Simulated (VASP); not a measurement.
# GaAs (Imm2) in VASP: a series of runs, part 2 of 2

VASP 6.6.1. Earlier steps stand in the parts before.

### 3 Electrostatic potential, LDA

This run uses another cell than the first one, of 22.66 Å³/atom, 0.959 times its volume.

INCAR

```
PREC = Accurate ; ENCUT = 520
EDIFF = 1E-6 ; ISMEAR = 0
SIGMA = 0.02 ; LREAL = F
LASPH = T ; NELM = 80
ALGO = Fast ; ISIF = 2
LWAVE = F ; LCHARG = T
LVHAR = T
```

KPOINTS

```
regular mesh
0
Gamma
  8 6 7
```

POSCAR

```
GaAs                                    
1.0
    4.0358357053      0.0000000000      0.0000000000
    0.0000000000      5.7075335900      0.0000000000
    0.0000000000      0.0000000000      3.9355167180
  Ga              As            
     2     2
Direct
     0.0000000000000000    0.9984983033911130    0.0000000000000000
     0.5000000000000000    0.4984983033911130    0.5000000000000000
     0.0000000000000000    0.2515016966088870    0.5000000000000000
     0.5000000000000000    0.7515016966088871    0.0000000000000000
```

Potentials or basis: VASP PAW LDA potentials, release 64 (Ga_d, As).

Launch:

```sh
$ cat potpaw_LDA.64/Ga_d/POTCAR potpaw_LDA.64/As/POTCAR > POTCAR
$ mpirun -np 1 vasp_std > vasp.out
```

OUTCAR:

```text
PREC = Accurate
   ENCUT = 520
   EDIFF = 1E-6
   ISMEAR = 0
   LREAL = F
   LASPH = T
   NELM = 80
   ISIF = 2

 ion  position               nearest neighbor table
   1  0.000  0.998  0.000-   3 2.44   3 2.44   4 2.46   4 2.46
   2  0.500  0.498  0.500-   4 2.44   4 2.44   3 2.46   3 2.46
   3  0.000  0.252  0.500-   1 2.44   1 2.44   2 2.46   2 2.46
   4  0.500  0.752  0.000-   2 2.44   2 2.44   1 2.46   1 2.46

  LATTYP: Found a simple orthorhombic cell.
 ALAT       =     3.9355167180
 B/A-ratio  =     1.0254906775
 C/A-ratio  =     1.4502628242

  Lattice vectors:

 A1 = (   0.0000000000,   0.0000000000,   3.9355167180)
 A2 = (   4.0358357053,   0.0000000000,   0.0000000000)
 A3 = (   0.0000000000,   5.7075335900,   0.0000000000)

Analysis of symmetry for initial positions (statically):
=====================================================================
 Subroutine PRICEL returns following result:

  LATTYP: Found a body centered orthorhombic cell.
 ALAT       =     3.9355167180
 B/A-ratio  =     1.0254906775
 C/A-ratio  =     1.4502628242

  Lattice vectors:

 A1 = (  -2.0179178527,  -2.8537667950,  -1.9677583590)
 A2 = (   2.0179178527,  -2.8537667950,   1.9677583590)
 A3 = (  -2.0179178527,   2.8537667950,   1.9677583590)

   2 primitive cells build up your supercell.

 Routine SETGRP: Setting up the symmetry group for a
 simple orthorhombic supercell.

 Subroutine GETGRP returns: Found  4 space group operations
 (whereof  4 operations were pure point group operations)
 out of a pool of  8 trial point group operations.

The static configuration has the point symmetry C_2v.

Analysis of symmetry for dynamics (positions and initial velocities):
=====================================================================
 Subroutine PRICEL returns following result:

  LATTYP: Found a body centered orthorhombic cell.
 ALAT       =     3.9355167180
 B/A-ratio  =     1.0254906775
 C/A-ratio  =     1.4502628242

  Lattice vectors:

 A1 = (  -2.0179178527,  -2.8537667950,  -1.9677583590)
 A2 = (   2.0179178527,  -2.8537667950,   1.9677583590)
 A3 = (  -2.0179178527,   2.8537667950,   1.9677583590)

   2 primitive cells build up your supercell.

 Routine SETGRP: Setting up the symmetry group for a
 simple orthorhombic supercell.

 Subroutine GETGRP returns: Found  4 space group operations
 (whereof  4 operations were pure point group operations)
 out of a pool of  8 trial point group operations.

The dynamic configuration has the point symmetry C_2v.

 Subroutine INISYM returns: Found  4 space group operations
 (whereof  4 operations are pure point group operations),
 and found     2 'primitive' translations

----------------------------------------------------------------------------------------

                                     Primitive cell

  volume of cell :      45.3267

  direct lattice vectors                    reciprocal lattice vectors
    -2.017917853 -2.853766795 -1.967758359    -0.247780156 -0.175207028  0.000000000
     2.017917853 -2.853766795  1.967758359    -0.000000000 -0.175207028  0.254096240
    -2.017917853  2.853766795  1.967758359    -0.247780156  0.000000000  0.254096240

  length of vectors
     4.010991192  4.010991192  4.010991192     0.303467475  0.308646079  0.354908305

  position of ions in fractional coordinates (direct lattice)
     0.001501697  0.001501697  0.000000000
     0.748498303  0.248498303  0.500000000

  ion indices of the primitive-cell ions
   primitive index   ion index
                 1           1
                 2           4

----------------------------------------------------------------------------------------

 KPOINTS: regular mesh

Automatic generation of k-mesh.
 Grid dimensions read from file:
 generate k-points for:    8    6    7

 Generating k-lattice:

  Cartesian coordinates                     Fractional coordinates (reciprocal lattice)
     0.030972519  0.000000000  0.000000000     0.125000000  0.000000000  0.000000000
     0.000000000  0.029201171  0.000000000     0.000000000  0.166666667  0.000000000
     0.000000000  0.000000000  0.036299463     0.000000000  0.000000000  0.142857143

  Length of vectors
     0.030972519  0.029201171  0.036299463

  Shift w.r.t. Gamma in fractional coordinates (k-lattice)
     0.000000000  0.000000000  0.000000000

 Subroutine IBZKPT returns following result:
 ===========================================

 Found     80 irreducible k-points:

 Following reciprocal coordinates:
            Coordinates               Weight
  0.000000  0.000000  0.000000      1.000000
  0.125000  0.000000  0.000000      2.000000
  0.250000  0.000000  0.000000      2.000000
  0.375000  0.000000  0.000000      2.000000
  0.500000  0.000000  0.000000      1.000000
  0.000000  0.166667  0.000000      2.000000
[... 16 lines left out ...]
  0.250000  0.000000  0.142857      4.000000
  0.375000  0.000000  0.142857      4.000000
 [... further k-points ...]
   k-points           NKPTS =     80   k-points in BZ     NKDIM =     80   number of bands    NBANDS=     22
   number of dos      NEDOS =    301   number of ions     NIONS =      4
   total plane-waves  NPLWV =  37800
   dimension x,y,z NGX =    30 NGY =   42 NGZ =   30
   dimension x,y,z NGXF=    60 NGYF=   84 NGZF=   60
   ions per type =               2   2
   NGX,Y,Z   is equivalent  to a cutoff of  12.36, 12.23, 12.67 a.u.
   NGXF,Y,Z  is equivalent  to a cutoff of  24.72, 24.47, 25.35 a.u.
 SYSTEM =  unknown system
   PREC   = accura    normal or accurate (medium, high low for compatibility)
   ISTART =      0    job   : 0-new  1-cont  2-samecut
   ICHARG =      2    charge: 1-file 2-atom 10-const
   ISPIN  =      1    spin polarized calculation?
   LNONCOLLINEAR =      F non collinear calculations
   LSORBIT =      F    spin-orbit coupling
   LASPH  =      T    aspherical Exc in radial PAW
   ENCUT  =  520.0 eV  38.22 Ry    6.18 a.u.   7.50 10.61  7.32*2*pi/ulx,y,z
   NELM   =     80;   NELMIN=  2; NELMDL= -5     # of ELM steps
   EDIFF  = 0.1E-05   stopping-criterion for ELM
   LREAL  =      F    real-space projection
[... 7 lines left out ...]
   TEBEG  =    0.0;   TEEND  =   0.0 temperature during run
   PSTRESS=    0.0 pullay stress
   NELECT =      36.0000    total number of electrons
   NUPDOWN=      -1.0000    fix difference up-down
   EMIN   =  10.00;   EMAX   =-10.00  energy-range for DOS
   EFERMI =   0.00;   METHOD = LEGACY
   ISMEAR =     0;   SIGMA  =   0.02  broadening in eV -4-tet -1-fermi 0-gaus
   EFERMI_NEDOS =   21; number of points for ismear=-14 and -15
   IALGO  =     68    algorithm
   IMIX   =      4    mixing-type and parameters
     AMIX     =   0.40;   BMIX     =  1.00
     AMIX_MAG =   1.60;   BMIX_MAG =  1.00
  volume/ion in A,a.u.               =      22.66       152.94
  Fermi-wavevector in a.u.,A,eV,Ry     =   1.203320  2.273945 19.700947  1.447979
  Thomas-Fermi vector in A             =   2.339077
   LORBIT       =      0    0 simple, 1 ext, 2 COOP (PROOUT), +10 PAW based schemes
   GGA     = CA    functional components
   LHFCALC =     F    Hartree Fock is set to
   AEXX    =    0.0000 exact exchange contribution
   IVDW    =     0    specifies the selected vdW correction
   LEPSILON=     F    determine dielectric tensor
   LRPA    =     F    only Hartree local field effects (RPA)
 non-spin polarized calculation
 RMM-DIIS sequential band-by-band and
 Gauss-broadening in eV      SIGMA  =   0.02
  energy-cutoff  :      520.00
  volume of cell :       90.65
 maximum number of plane-waves:      2472
   NGX = 15   NGY = 21   NGZ = 15

 number of electron      36.0000003 magnetization

 Free energy of the ion-electron system (eV)
  ---------------------------------------------------
  ext. energy  EPLUGINS =         0.00000000
  ---------------------------------------------------
  free energy    TOTEN  =       -19.25280572 eV

  energy without entropy =      -19.25280572  energy(sigma->0) =      -19.25280572

 E-fermi :   3.9719     XC(G=0):  -9.8982

 val. band max:        3.8903213515   @ k =   0.0000   0.0000   0.0000
 cond. band min:       4.0688420815   @ k =   0.0000   0.0000   0.0000
 fundamental gap:      0.1785207300
 Fermi energy:         3.9719078266

 k-point     1 :       0.0000    0.0000    0.0000
  band No.  band energies     occupation
      1     -11.2591      2.00000
      2     -11.1545      2.00000
      3     -11.1519      2.00000
      4     -11.1516      2.00000
      5     -11.1064      2.00000
      6     -11.1027      2.00000
[... 574 lines left out ...]
      6     -11.1148      2.00000
[... 14 lines left out ...]
     21       7.5268      0.00000
     22       8.7786      0.00000

 [... further k-points ...]
[... 5 lines left out ...]
  --------------------------------------------------------------------------------------
  -------------------------------------------------------------------------------------
  Total       -1.6807766     -1.3767953     -0.0068571      0.0000000      0.0000000      0.0000000
  in kB      -29.7054995    -24.3330325     -0.1211910      0.0000000      0.0000000      0.0000000
  external PRESSURE =     -18.0532410 kB  Pullay stress =       0.0000000 kB

 VOLUME and BASIS-vectors are now :
 -----------------------------------------------------------------------------
  energy-cutoff  :      520.00
  volume of cell :       90.65
      direct lattice vectors                 reciprocal lattice vectors
     4.035835705  0.000000000  0.000000000     0.247780156  0.000000000  0.000000000
     0.000000000  5.707533590  0.000000000     0.000000000  0.175207028  0.000000000
     0.000000000  0.000000000  3.935516718     0.000000000  0.000000000  0.254096240

 POSITION                                       TOTAL-FORCE (eV/Angst)
 -----------------------------------------------------------------------------------
      0.00000      5.69896      0.00000        -0.000000     -0.010737      0.000000
      2.01792      2.84520      1.96776         0.000000     -0.010737      0.000000
      0.00000      1.43545      1.96776        -0.000000      0.010737     -0.000000
      2.01792      4.28922      0.00000        -0.000000      0.010737     -0.000000
 -----------------------------------------------------------------------------------
    total drift:                                0.000000      0.000601     -0.000003

  FREE ENERGIE OF THE ION-ELECTRON SYSTEM (eV)
  ---------------------------------------------------
  free  energy   TOTEN  =       -19.2528057241 eV

  energy  without entropy=      -19.2528057241  energy(sigma->0) =      -19.25280572
```

It took 1.9 min on 1 thread of Intel Xeon Platinum 8375C at 2.90GHz (Ice Lake), shared host; peak memory 0.26 GiB.

What came out:

```
Free energy            : -19.2528 eV
Pressure               : -1.8 GPa
Largest force          : 0.011 eV/Å
Band gap on the k mesh : 0.18 eV
```

Forces in eV/Å, atoms in the order of the input:
```
Ga   0.000 -0.011  0.000
Ga   0.000 -0.011  0.000
As   0.000  0.011  0.000
As   0.000  0.011  0.000
```

Expect the measured gap to be larger: semilocal functionals such as LDA lack the derivative discontinuity.
